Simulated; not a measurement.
Elements on the sites of an ideal fcc lattice, at a guessed lattice constant:

```
CELL_PARAMETERS angstrom
-3.86419 -3.86419 0.00000
0.00000 3.86419 3.86419
-3.86419 3.86419 -3.86419
ATOMIC_POSITIONS crystal
Co 0.83333 0.16667 0.66667
Co 0.33333 0.66667 0.66667
Co 0.66667 0.83333 0.33333
Ag 0.50000 0.00000 0.00000
Ag 0.16667 0.33333 0.33333
Ag 0.83333 0.66667 0.66667
Ir 0.00000 0.00000 0.00000
Ir 0.33333 0.16667 0.66667
Ir 0.66667 0.33333 0.33333
Ir 0.50000 0.50000 0.00000
Ir 0.00000 0.50000 0.00000
Ir 0.16667 0.83333 0.33333
```

Cell and atoms were relaxed without symmetry on coarser meshes and computed once more. Theory: DFT PBE, scalar-relativistic, plane waves, PAW.

Settings: cutoff 420 eV, Γ-centred mesh 7×7×5 on the computed 12-atom cell, Gaussian smearing of 0.10 eV; collinear spin from starting moments 2.09 2.09 2.07 0 0 0 0.13 0.43 0.37 0.13 0.35 0.37 μB.

The relaxation ran on 3×3×2 (shifted) and then 4×4×3 k points with a smearing of 0.1 eV, from sites shaken by 0.02 Å.

Problem. What does the relaxation give?

Solution. A volume of 14.51 Å³/atom and no gap on the mesh. It lies 0.45 eV/atom above the elements' standard states (static lattices, no corrections for gases). The atoms leave their sites by 0.12 Å (root mean square) and 0.26 Å at most, and the cell stretches by up to 1.0 % at fixed volume. One magnetic start was tried.

```yaml
crystal:
  lattice:
    - [-3.89493, -3.83804, -0.00564]
    - [0.00563, 3.83806, 3.89494]
    - [-3.88916, 3.82681, -3.88913]
  atoms:
    - { symbol: Co, position: [0.81217, 0.15859, 0.66060] }
    - { symbol: Co, position: [0.33500, 0.68145, 0.66059] }
    - { symbol: Co, position: [0.64823, 0.84533, 0.34948] }
    - { symbol: Ag, position: [0.50649, 0.98708, 0.99640] }
    - { symbol: Ag, position: [0.15624, 0.33735, 0.34451] }
    - { symbol: Ag, position: [0.82366, 0.66990, 0.66517] }
    - { symbol: Ir, position: [0.99799, 0.97839, 0.01130] }
    - { symbol: Ir, position: [0.32625, 0.16730, 0.66879] }
    - { symbol: Ir, position: [0.65982, 0.33843, 0.33475] }
    - { symbol: Ir, position: [0.51519, 0.49559, 0.01129] }
    - { symbol: Ir, position: [0.01711, 0.47647, 0.97585] }
    - { symbol: Ir, position: [0.15511, 0.83374, 0.33473] }
```

The final mesh leaves forces up to 0.13 eV/Å and stresses up to 0.2 GPa: the relaxation ran on a coarser mesh, so the cell's shape, its bonds and its energy belong partly to that mesh.

Spin-orbit coupling is left out, which matters for the bands of heavy elements.

Cost: 2 runs of about 69 core-minutes in all (earlier runs that led there not counted), on Intel Xeon Processor @ 2.50GHz (Skylake/Cascade Lake) (shared hosts).